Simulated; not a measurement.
Level of theory: DFT PBE, scalar-relativistic, plane waves, PAW. All cells share a 420 eV cutoff and Γ-centred k meshes spaced at most about 0.3 Å⁻¹ (about 0.25 or finer for metals, 2π included). Spin is collinear in cells that carry moments; the others ran without spin or lost their moments.

These are static total energies at zero pressure.

Two forms of Y3Ti were relaxed alike.

A. (no moments)

```xyz
8
Lattice="6.1574 0.0000 0.0000 0.0000 6.1574 0.0000 0.0000 0.0000 6.1574" Properties=species:S:1:pos:R:3 pbc="T T T"
Y     0.0000    3.0787    1.5394
Y     0.0000    3.0787    4.6181
Y     1.5394    0.0000    3.0787
Y     4.6181    0.0000    3.0787
Y     3.0787    4.6181    0.0000
Y     3.0787    1.5394    0.0000
Ti    0.0000    0.0000    0.0000
Ti    3.0787    3.0787    3.0787
```

B. (parallel moments up to 1.8 μB)

```xyz
4
Lattice="0.0000 3.8603 3.8603 3.8603 0.0000 3.8603 3.8603 3.8603 0.0000" Properties=species:S:1:pos:R:3 pbc="T T T"
Y     3.8603    3.8603    3.8603
Y     1.9302    1.9302    1.9302
Y     5.7905    5.7905    5.7905
Ti    0.0000    0.0000    0.0000
```

Question: Which would you expect to be lower, and how large is the difference?

Answer: B is lower, by 175 meV/atom. A has the A15 type, space group Pm-3n (No. 223), 29.2 Å³/atom and no gap on its mesh; B has the BiF3 (D0_3) type, space group Fm-3m (No. 225), 28.8 Å³/atom and no gap. Counting all near atoms (those within 1.25 times the shortest distance at each site; a plus sign parts nearer from farther groups), A has Y 2+12, Ti 12 and B has Y 8+6, Ti 8+6. Their magnetic states differ too, which can make part of the margin. Even the lower one lies +0.26 eV/atom against the reference forms of the elements (uncorrected), so neither is stable at this level. Both come from invented guesses. The lowest form computed isn't among them: it has the Cu3Au (L1_2) type, space group Pm-3m (No. 221), 28.0 Å³/atom and lies 46 meV/atom below the best shown.

Another magnetic order may lie lower. Cells relaxed within their symmetry can be saddle points. Some candidate types were left out of the draw beforehand, so a known form may be missing.
